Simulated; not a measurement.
F started on an O site in monoclinic HfO2, 96 atoms, charge −1

Computed with DFT, PBEsol, PAW, plane waves.

Command:

```sh
dft run in.yaml --threads 8 --pin off --max-ram 118750MiB --runs-dir r --events-out ev --progress --plain --backend cuda --devices 0, --max-vram 170GiB
```

The input less its lattice and atoms:

```yaml
crystal:
  symmetry: { detect: false }
kpoints:
  mp_grid: { grid: [1, 1, 1], shift: [0.25, 0.25, 0.25] }
hamiltonian:
  xc: pbesol
total_charge: -1
scf:
  occupations: { method: fermi_dirac, width: 0.01 }
relax:
  f_tol: 0.03
  max_steps: 80
  escape_saddle: false
  adjacent_minimum: "off"
output:
  forces: true
  eigenvalues: true
  populations: true
  charged_corrections: { epsilon: 18 }
```

Start:

```
Hf O F
1.0
    10.19203    0.00000   -0.02812
     0.00000   10.35305    0.00000
    -1.73065    0.00000   10.39827
Hf O F
32 63 1
Cartesian
  1.2052 0.1983 1.0942
  0.3570 0.2575 6.2880
  1.2442 5.3927 1.0998
  0.3654 5.4151 6.2679
  6.3293 0.2501 1.0737
  5.4868 0.2149 6.2732
  6.3500 5.4370 1.0258
  5.4799 5.4159 6.2780
  3.4325 2.8248 1.5436
  2.5882 2.7868 6.7035
  3.4339 7.9947 1.5406
  2.5757 8.0032 6.7090
  8.4968 2.8071 1.4643
  7.6496 2.8374 6.6972
  8.5303 7.9749 1.5016
  7.6744 7.9610 6.6881
  3.0136 4.9582 4.0915
  2.1343 4.9282 9.3465
  3.0020 10.1016 4.1263
  2.0978 10.1371 9.2977
  8.0961 4.9877 4.1015
  7.2475 4.9652 9.3107
  8.1243 10.1068 4.1084
  7.2119 10.1562 9.3037
  0.7958 2.3410 3.6786
  -0.0913 2.3232 8.8790
  0.8232 7.5615 3.6789
  -0.0911 7.5649 8.8622
  5.8987 2.3611 3.6773
  5.0256 2.3499 8.8473
  5.8868 7.5840 3.6763
  5.0495 7.5291 8.8510
  0.0547 1.7524 1.7624
  -0.7860 1.7393 6.9709
  0.0601 6.9029 1.7353
  -0.7530 6.9359 6.9553
  5.1978 1.7338 1.7935
  4.2695 1.7367 6.9742
  5.1679 6.9421 1.7668
  4.2669 6.9317 6.9761
  4.6127 4.3053 0.8004
  3.7536 4.3562 5.9934
  4.6079 9.5207 0.8149
  3.6993 9.4920 5.9926
  9.6829 4.3629 0.7663
  8.8329 4.3673 6.0118
  9.7060 9.5121 0.7722
  8.8104 9.5157 5.9848
  4.1726 3.4104 3.4181
  3.2820 3.4188 8.6072
  4.1502 8.5893 3.4003
  3.2905 8.5972 8.6201
  9.2730 3.4451 3.4160
  8.3970 3.4638 8.5772
  9.2658 8.6291 3.4049
  8.4291 8.6140 8.5882
  -0.3426 0.7923 4.3787
  -1.2104 0.8408 9.5430
  -0.3260 6.0292 4.3690
  -1.2099 6.0483 9.5825
  4.7396 0.8236 4.3459
  3.8456 0.8445 9.5655
  4.7599 6.0312 4.3941
  3.8773 5.9959 9.5411
  1.8429 3.9236 2.4841
  0.9985 3.9171 7.6784
  1.8896 9.0820 2.4812
  1.0016 9.0974 7.6881
  6.9681 3.9308 2.4684
  6.0704 3.9413 7.6797
  6.9606 9.1094 2.4674
  6.1133 9.1170 7.6960
  2.7776 1.3326 0.0582
  1.9406 1.3194 5.2903
  2.7897 6.4792 0.0734
  7.8831 1.3582 0.0579
  7.0293 1.3086 5.2794
  7.8716 6.4949 0.0721
  7.0441 6.5442 5.2960
  2.3712 1.2373 2.7090
  1.5131 1.2255 7.8848
  2.3820 6.4311 2.7079
  1.5263 6.4149 7.9044
  7.4526 1.2441 2.6781
  6.5674 1.2094 7.9123
  7.4445 6.4153 2.6654
  6.6238 6.4126 7.8746
  1.4483 3.8348 5.0570
  0.5819 3.8144 10.2431
  1.4281 9.0340 5.0631
  0.5489 9.0010 10.2627
  6.5073 3.8193 5.0364
  5.6758 3.8289 10.2830
  6.5322 8.9901 5.0766
  5.6613 9.0225 10.2793
  1.9013 6.5361 5.3108
```

Steps:

| step | energy less the first (eV) | largest force component (eV/Å) |
| --- | --- | --- |
| start | 0.000 | 2.152 |
| 1 | -1.218 | 0.629 |
| 2 | -1.451 | 0.447 |
| 3 | -1.545 | 0.113 |
| 4 | -1.555 | 0.060 |
| 5 | -1.557 | 0.029 |

End:

```xyz
96
Lattice="10.1920 0.0000 -0.0281 0.0000 10.3531 0.0000 -1.7307 0.0000 10.3983" Properties=species:S:1:pos:R:3 pbc="T T T"
Hf    1.2233    0.2246    1.0823
Hf    0.3649    0.2344    6.2757
Hf    1.2395    5.3926    1.0827
Hf    0.2996    5.3536    6.3179
Hf    6.3285    0.2246    1.0636
Hf    5.4679    0.2339    6.2679
Hf    6.3264    5.3975    1.0651
Hf    5.4727    5.4032    6.2593
Hf    3.4375    2.7911    1.4760
Hf    2.5642    2.8115    6.6971
Hf    3.4347    7.9836    1.5095
Hf    2.6025    8.0519    6.7873
Hf    8.5328    2.8129    1.4824
Hf    7.6382    2.7956    6.6951
Hf    8.5025    7.9913    1.4604
Hf    7.6577    7.9946    6.6860
Hf    3.0605    4.8721    4.0531
Hf    2.1316    4.9557    9.2940
Hf    3.0010   10.1244    4.1059
Hf    2.1147   10.1462    9.3167
Hf    8.1022    4.9613    4.0809
Hf    7.2311    4.9468    9.2811
Hf    8.0877   10.1323    4.0892
Hf    7.2272   10.1300    9.2845
Hf    0.8085    2.3660    3.6824
Hf   -0.0730    2.3650    8.8774
Hf    0.7508    7.5848    3.6139
Hf   -0.0699    7.5448    8.8852
Hf    5.9264    2.3475    3.6623
Hf    5.0224    2.3709    8.8673
Hf    5.9024    7.5449    3.6690
Hf    5.0494    7.5347    8.8700
O     0.0763    1.7635    1.7712
O    -0.8049    1.7549    6.9599
O     0.0636    6.9425    1.7410
O    -0.8014    6.9324    6.9741
O     5.1802    1.7524    1.7478
O     4.3019    1.7642    6.9501
O     5.1692    6.9285    1.7580
O     4.2959    6.9345    6.9524
O     4.5883    4.3422    0.8112
O     3.7300    4.3438    5.9914
O     4.5812    9.5208    0.8235
O     3.7193    9.5501    6.0324
O     9.6854    4.3520    0.8070
O     8.7926    4.3582    6.0309
O     9.6712    9.5286    0.8051
O     8.8243    9.5166    5.9931
O     4.1924    3.3952    3.3863
O     3.2885    3.4285    8.6044
O     4.1552    8.5868    3.4259
O     3.3067    8.6184    8.6283
O     9.2645    3.4276    3.4128
O     8.3801    3.4116    8.6006
O     9.2401    8.6000    3.3741
O     8.3874    8.5961    8.6031
O    -0.3415    0.8119    4.3568
O    -1.2238    0.8262    9.5649
O    -0.2816    6.0090    4.4018
O    -1.2124    5.9944    9.5602
O     4.7473    0.8241    4.3459
O     3.8634    0.8370    9.5523
O     4.7462    5.9989    4.3421
O     3.8694    6.0162    9.5501
O     1.8814    3.8955    2.4699
O     0.9793    3.9080    7.6921
O     1.8580    9.0989    2.4883
O     0.9904    9.1148    7.7116
O     6.9736    3.9263    2.4727
O     6.0797    3.9239    7.6711
O     6.9529    9.0970    2.4677
O     6.0886    9.1010    7.6738
O     2.8020    1.3241    0.0898
O     1.9534    1.3235    5.2866
O     2.8091    6.5026    0.1023
O     7.8971    1.3321    0.0785
O     7.0483    1.3230    5.2744
O     7.8999    6.5014    0.0723
O     7.0534    6.5050    5.2718
O     2.3767    1.2459    2.6906
O     1.4947    1.2617    7.8945
O     2.3470    6.4182    2.7415
O     1.5010    6.4314    7.8718
O     7.4797    1.2550    2.6774
O     6.5925    1.2576    7.8817
O     7.4801    6.4331    2.6795
O     6.5952    6.4290    7.8810
O     1.4407    3.8928    5.0794
O     0.5603    3.8449   10.2823
O     1.4432    8.9465    5.1078
O     0.5500    9.0221   10.3022
O     6.5379    3.8456    5.0622
O     5.6563    3.8516   10.2725
O     6.5184    9.0261    5.0752
O     5.6453    9.0251   10.2699
F     2.0415    6.4798    5.3350
```

Self-consistency was reached.

Time: 8.1 s of wall time on one NVIDIA GB200 with 8 processor threads, on a host shared with other runs; peak host memory 2 GiB.

Question: How much energy did the relaxation gain, and which atom moved most?

Answer: 1.56 eV in 5 steps, from a start with small random displacements; atom 96 (F) moved 0.15 Å, the median atom 0.04 Å (drift of the whole cell removed).

The run had no spin, and a state with a moment may lie lower. The one k point has no symmetry partners, which can distort the end along one axis.
